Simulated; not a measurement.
**BaHI: a short molecular-dynamics run**

Aim: set BaHI (a distorted structure, 6 atoms, not relaxed) in motion for 20 steps of 0.25 fs under a Langevin thermostat and barostat at 300 K and 10 GPa, and see how temperature, energy and positions respond.

All numbers below are computed with an electronic-structure code (DFT PBE, plane waves, PAW, scalar-relativistic, no spin polarisation).

### Step 1. The structure to begin with

The cell holds 6 atoms (Ba2H2I2): a = 4.879 Å, b = 4.875 Å, c = 7.960 Å, α = 90.13°, β = 90.04°, γ = 89.86°.

As a file:

```xyz
6
Lattice="4.8789 0.0059 -0.0017 0.0059 4.8750 -0.0055 -0.0027 -0.0090 7.9603" Properties=species:S:1:pos:R:3 pbc="T T T"
Ba    4.8050    2.4547    1.4964
Ba    2.2879    4.8413    6.4212
H     0.0904    4.7759    7.8983
H     2.4713    2.6038   -0.0029
I     0.0070    2.3750    5.3762
I     2.4995    4.8701    2.5243
```

### Step 2. Dynamics

input.yaml

```yaml
crystal:
  lattice:
    - [4.878922, 0.00588, -0.001665]
    - [0.00588, 4.874976, -0.005506]
    - [-0.002713, -0.008971, 7.96027]
  atoms:
    - { symbol: Ba, position: [0.984356, 0.502681, 0.188533] }
    - { symbol: Ba, position: [0.468178, 0.994004, 0.80744] }
    - { symbol: H, position: [0.017894, 0.981476, 0.992894] }
    - { symbol: H, position: [0.505878, 0.533501, 0.000116] }
    - { symbol: I, position: [0.001229, 0.48842, 0.675717] }
    - { symbol: I, position: [0.511286, 0.998963, 0.317909] }
kpoints:
  mp_grid: { grid: [3, 3, 2] }
magnetization:
  spin_polarized: false
scf:
  occupations: { method: fermi_dirac, width: 0.1 }
hamiltonian:
  pseudopotentials: { kind: paw }
  xc: pbe
basis:
  ecutwfc: 420
md:
  timestep: 0.25
  n_steps: 20
  ensemble: npt_langevin
  temperature: 300.0
  initial_velocities: maxwell_boltzmann
  seed: 352962
  pressure: 10.0
```

The run is started by

```console
$ dft run input.yaml --threads 2 --pin off --max-ram 2560MiB --backend cpu --events-out ev --progress --plain --runs-dir out
```

The log of the run, cut to the lines that bear on the results:

```text
Warning: md: disabling space-group detection — thermal motion breaks the input geometry's symmetry, so no spatial operation reduces the k-mesh or symmetrises the density; time reversal is kept, so that k and −k are solved as one point where they differ and the mesh holds both, and exact [...]
Warning: RAYON_NUM_THREADS=2 ignored (pool sized by the plan → 2); use --threads N
[...]
Pseudopotentials: kind: paw
Pseudopotential: Ba, paw, valence charge 10, recommended cutoff 420 eV (normal), Ba.paw
Pseudopotential: H, paw, valence charge 1, recommended cutoff 420 eV (normal), H.paw
Pseudopotential: I, paw, valence charge 17, recommended cutoff 420 eV (normal), I.paw
Functional definition: PBE
[...]
Crystal: 6 atoms, lattice volume = 189.332 Å³
Basis set: ecut = 420 eV (smoothed over ±3.0 %; plane waves to 437.0 eV, density to 1747.9 eV), 3937 PW (Γ), exchange–correlation on 72×72×120 points (8 copies of the dense FFT grid, shifted against one another)
Bands: 34, of which v1, the nominal top of the filled ones, is band 28 counted from 1 (27 counted from 0)
Symmetry: 1 space group operations
k-points: 10 of 18 (time reversal used)
[...]
SCF iter   1: F=—  HF=-26963.770190 eV  |F-HF|=—  |Δ(HF+E_count)|=         —  Δρ=1.11e-3  dr2=2.98e-3  ethr=1.77e-3  ⟨swp⟩=12.6  Hψ=1954  notcnv=0
[...]
md step     0: t =     0.00 fs  T =   250.0 K  F+E_penalty+E_count = -26963.77263608 eV  E_kin = 0.193890 eV  conserved = -26951.89715703 eV  P_inst = -1.0613 GPa  V = 189.3315 Å³  selection 1  (8 SCF iters)
[...]
md step     2: t =     0.50 fs  T =   228.2 K  F+E_penalty+E_count = -26963.77170067 eV  E_kin = 0.176966 eV  conserved = -26951.89715637 eV  P_inst = -1.0630 GPa  V = 189.2713 Å³  selection 1  (5 SCF iters)
[...]
md step     4: t =     1.00 fs  T =   207.1 K  F+E_penalty+E_count = -26963.77125957 eV  E_kin = 0.160601 eV  conserved = -26951.89715615 eV  P_inst = -1.0513 GPa  V = 189.0913 Å³  selection 1  (5 SCF iters)
[...]
md step     6: t =     1.50 fs  T =   207.5 K  F+E_penalty+E_count = -26963.77163814 eV  E_kin = 0.160928 eV  conserved = -26951.89715904 eV  P_inst = -1.0186 GPa  V = 188.8011 Å³  selection 1  (3 SCF iters)
[...]
md step     7: t =     1.75 fs  T =   215.3 K  F+E_penalty+E_count = -26963.77198028 eV  E_kin = 0.166954 eV  conserved = -26951.89716129 eV  P_inst = -0.9947 GPa  V = 188.6174 Å³  selection 1  (3 SCF iters)
[...]
md step     8: t =     2.00 fs  T =   207.0 K  F+E_penalty+E_count = -26963.77243462 eV  E_kin = 0.160507 eV  conserved = -26951.89716220 eV  P_inst = -0.9746 GPa  V = 188.4056 Å³  selection 1  (3 SCF iters)
[...]
SCF iter   2: F=—  HF=-26963.773101 eV  |F-HF|=—  |Δ(HF+E_count)|=   2.28e-7  Δρ=8.24e-6  dr2=2.24e-7  ethr=1.70e-9  ⟨swp⟩=2.0  Hψ=452  notcnv=0  defer=2
```

### Step 3. The log goes on

Output, continued, cut to the lines that bear on the results:

```text
SCF iter   3: F=—  HF=-26963.773101 eV  |F-HF|=—  |Δ(HF+E_count)|=   5.80e-8  Δρ=1.65e-6  dr2=6.74e-9  ethr=4.01e-10  ⟨swp⟩=2.0  Hψ=598  notcnv=0  defer=2
[...]
md step     9: t =     2.25 fs  T =   195.6 K  F+E_penalty+E_count = -26963.77310112 eV  E_kin = 0.151676 eV  conserved = -26951.89716296 eV  P_inst = -0.9518 GPa  V = 188.1579 Å³  selection 1  (4 SCF iters)
[...]
md step    12: t =     3.00 fs  T =   201.0 K  F+E_penalty+E_count = -26963.77647839 eV  E_kin = 0.155876 eV  conserved = -26951.89716954 eV  P_inst = -0.8444 GPa  V = 187.2281 Å³  selection 1  (3 SCF iters)
[...]
md step    15: t =     3.75 fs  T =   203.4 K  F+E_penalty+E_count = -26963.78096839 eV  E_kin = 0.157782 eV  conserved = -26951.89718100 eV  P_inst = -0.7021 GPa  V = 186.0173 Å³  selection 1  (3 SCF iters)
[...]
  atom   2  Ba     0.40668916    -0.12622976     0.59421935
  atom   3  H     -0.07336308     0.14624900     0.10750199
  atom   4  H     -0.11518372    -0.21252304    -0.16852378
  atom   5  I     -0.23289840     0.09503274    -0.37642483
  atom   6  I     -0.22898537     0.08768589     0.43223407
[...]
--- Stress (GPa, compression-positive) ---
       -0.696745      -0.159062      -0.098964
       -0.159062      -0.142146       0.347300
       -0.098964       0.347300      -0.577091
  P = ⅓ Tr σ = -0.4720 GPa (-4.720 kbar)
--- MD trajectory: 20 steps, t = 0.0 → 5.0 fs ---
  final state: T = 169.6 K   F+E_penalty+E_count = -26963.78778424 eV   E_kin = 0.131515 eV
  conserved energy: peak-to-peak 4.315e-5 eV (7.191e-6 eV/atom) over 5.0 fs
  cell: V = 183.4264 Å³ at the end; means of 21 rows, the approach among them: V = 187.3194 Å³, P_inst = -0.8488 GPa
  mean static stress (GPa): xx -1.1249  yy -0.7681  zz -0.9227  yz 0.3258  xz -0.0642  xy -0.1280
  the result is of one more SCF, on plane waves selected at the last cell: its energy does not rank with the rows'
```

It took 41 s on 2 threads of Arm Neoverse V2, shared host; peak memory 0.46 GiB.

### Step 4. What the atoms did

One step in 2; energies are changes from step 0; msd is the mean square displacement from the start, the centre of mass held:

```
time (fs)  T (K)  potential energy change (meV/atom)  conserved energy change (meV/atom)  volume (Å³/atom)  pressure (GPa)  msd H (Å²)  msd I (Å²)  msd Ba (Å²)
      0.0    250                                 0.0                                0.00             31.56            -1.1       0.000       0.000        0.000
      0.5    228                                 0.2                                0.00             31.55            -1.1       0.000       0.000        0.000
      1.0    207                                 0.2                                0.00             31.52            -1.1       0.001       0.000        0.000
      1.5    207                                 0.2                                0.00             31.47            -1.0       0.001       0.000        0.000
      2.0    207                                 0.0                                0.00             31.40            -1.0       0.002       0.000        0.000
      2.5    194                                -0.2                                0.00             31.31            -0.9       0.003       0.000        0.000
      3.0    201                                -0.6                                0.00             31.20            -0.8       0.005       0.000        0.000
      3.5    193                                -1.1                                0.00             31.08            -0.8       0.006       0.000        0.000
      4.0    188                                -1.7                                0.00             30.93            -0.7       0.008       0.000        0.000
      4.5    182                                -2.2                               -0.01             30.76            -0.5       0.010       0.000        0.000
      5.0    170                                -2.5                               -0.01             30.57            -0.4       0.012       0.000        0.000
```

time (fs), T (K) and a bar:
```
      0.0        250 ##############################
      0.2        235 ########################
      0.5        228 ######################
      0.8        225 #####################
      1.0        207 ##############
      1.2        203 ############
      1.5        207 ##############
      1.8        215 #################
      2.0        207 ##############
      2.2        196 ##########
      2.5        194 #########
      2.8        197 ##########
      3.0        201 ############
      3.2        198 ###########
      3.5        193 #########
      3.8        203 #############
      4.0        188 #######
      4.2        189 #######
      4.5        182 #####
      4.8        178 ###
      5.0        170
```

### Step 5. Frames from the trajectory

Positions (Å) and forces (eV/Å):

```xyz
6
Lattice="4.878 0.006 -0.002 0.006 4.874 -0.006 -0.003 -0.009 7.959" Properties=species:S:1:pos:R:3:forces:R:3 pbc="T T T" time_fs=0.5 T=228 dE=0.0009
Ba    4.804    2.455    1.496    0.221    0.026   -0.630
Ba    2.287    4.842    6.421    0.358   -0.051    0.549
H     0.086    4.767    7.891   -0.141    0.092    0.096
H     2.470    2.605    0.009   -0.084   -0.190   -0.025
I     0.008    2.373    5.376   -0.179    0.058   -0.354
I     2.499    4.869    2.524   -0.175    0.065    0.363
6
Lattice="4.876 0.006 -0.002 0.006 4.872 -0.006 -0.003 -0.009 7.955" Properties=species:S:1:pos:R:3:forces:R:3 pbc="T T T" time_fs=1.2 T=203 dE=0.0013
Ba    4.801    2.454    1.495    0.221    0.027   -0.623
Ba    2.286    4.841    6.418    0.362   -0.066    0.556
H     0.077    4.753    7.879   -0.134    0.103    0.100
H     2.467    2.608    0.027   -0.087   -0.194   -0.051
I     0.009    2.370    5.373   -0.183    0.061   -0.353
I     2.498    4.866    2.522   -0.179    0.069    0.370
6
Lattice="4.871 0.006 -0.002 0.006 4.867 -0.005 -0.003 -0.009 7.947" Properties=species:S:1:pos:R:3:forces:R:3 pbc="T T T" time_fs=2.0 T=207 dE=0.0002
Ba    4.796    2.451    1.494    0.222    0.028   -0.615
Ba    2.283    4.838    6.412    0.367   -0.080    0.564
H     0.064    4.739    7.863   -0.123    0.113    0.103
H     2.464    2.610    0.045   -0.093   -0.199   -0.077
I     0.010    2.366    5.368   -0.189    0.065   -0.354
I     2.495    4.861    2.519   -0.185    0.072    0.379
6
Lattice="4.866 0.006 -0.002 0.006 4.862 -0.005 -0.003 -0.009 7.940" Properties=species:S:1:pos:R:3:forces:R:3 pbc="T T T" time_fs=2.5 T=194 dE=-0.0014
Ba    4.791    2.449    1.492    0.224    0.028   -0.612
Ba    2.281    4.834    6.406    0.372   -0.089    0.567
H     0.055    4.728    7.850   -0.116    0.120    0.107
H     2.460    2.611    0.055   -0.095   -0.203   -0.092
I     0.010    2.362    5.362   -0.194    0.069   -0.356
I     2.492    4.857    2.516   -0.190    0.075    0.385
6
Lattice="4.861 0.006 -0.002 0.006 4.857 -0.005 -0.003 -0.009 7.931" Properties=species:S:1:pos:R:3:forces:R:3 pbc="T T T" time_fs=3.0 T=201 dE=-0.0038
Ba    4.785    2.447    1.490    0.225    0.027   -0.608
Ba    2.278    4.830    6.399    0.377   -0.097    0.571
H     0.045    4.718    7.835   -0.108    0.126    0.110
H     2.456    2.610    0.064   -0.098   -0.206   -0.106
I     0.010    2.358    5.356   -0.200    0.073   -0.359
I     2.489    4.851    2.513   -0.197    0.077    0.392
6
Lattice="4.850 0.006 -0.002 0.006 4.846 -0.005 -0.003 -0.009 7.914" Properties=species:S:1:pos:R:3:forces:R:3 pbc="T T T" time_fs=3.8 T=203 dE=-0.0083
Ba    4.774    2.442    1.487    0.230    0.023   -0.602
Ba    2.272    4.821    6.386    0.386   -0.108    0.579
H     0.029    4.702    7.812   -0.095    0.133    0.112
H     2.449    2.607    0.077   -0.103   -0.210   -0.128
I     0.011    2.351    5.344   -0.211    0.080   -0.365
I     2.484    4.840    2.508   -0.208    0.081    0.405
6
Lattice="4.837 0.006 -0.002 0.006 4.833 -0.005 -0.003 -0.009 7.892" Properties=species:S:1:pos:R:3:forces:R:3 pbc="T T T" time_fs=4.5 T=182 dE=-0.0130
Ba    4.760    2.436    1.483    0.237    0.016   -0.595
Ba    2.266    4.809    6.369    0.398   -0.119    0.588
H     0.014    4.685    7.787   -0.082    0.140    0.110
H     2.441    2.600    0.091   -0.109   -0.212   -0.152
I     0.012    2.342    5.330   -0.224    0.089   -0.371
I     2.477    4.827    2.501   -0.220    0.085    0.420
6
Lattice="4.828 0.006 -0.002 0.006 4.824 -0.005 -0.003 -0.009 7.877" Properties=species:S:1:pos:R:3:forces:R:3 pbc="T T T" time_fs=5.0 T=170 dE=-0.0151
Ba    4.750    2.432    1.479    0.244    0.010   -0.589
Ba    2.261    4.801    6.357    0.407   -0.126    0.594
H     0.004    4.671    7.770   -0.073    0.146    0.107
H     2.436    2.594    0.099   -0.115   -0.213   -0.169
I     0.012    2.336    5.319   -0.233    0.095   -0.376
I     2.472    4.817    2.495   -0.229    0.088    0.432
```

### Step 6. Outcome

| quantity | value |
| --- | --- |
| length | 20 steps of 0.25 fs |
| temperature, first and last step | 250 and 170 K |
| temperature, second half | mean 190 K, from 170 to 203 K |
| potential energy, second half | -1 meV/atom from the start |
| largest change of the conserved energy | 0.01 meV/atom |
| volume, first and last step | 31.56 and 30.57 Å³/atom |
| mean square displacement, second half | H 0.007, I 0.000, Ba 0.000 Å² |

In words: Against a set 300 K the second half averages 190 K with a spread of 10 K (in equilibrium 6 atoms would scatter by about 100 K, over a far longer run). The conserved energy strays from its start by at most 0.01 meV/atom, under 0.1 % of the mean kinetic energy, so a step of 0.25 fs is short enough over this time. The farthest move is 0.11 Å, against a mean nearest distance of 2.8 Å at the start: no atom has changed site so far. The volume changes by -3.1 % from first to last step, and is still moving at the end, so it is no equilibrium value. 5 fs on 6 atoms is far too short and small for converged averages. The nuclei move classically, without zero-point motion, which matters most for hydrogen.
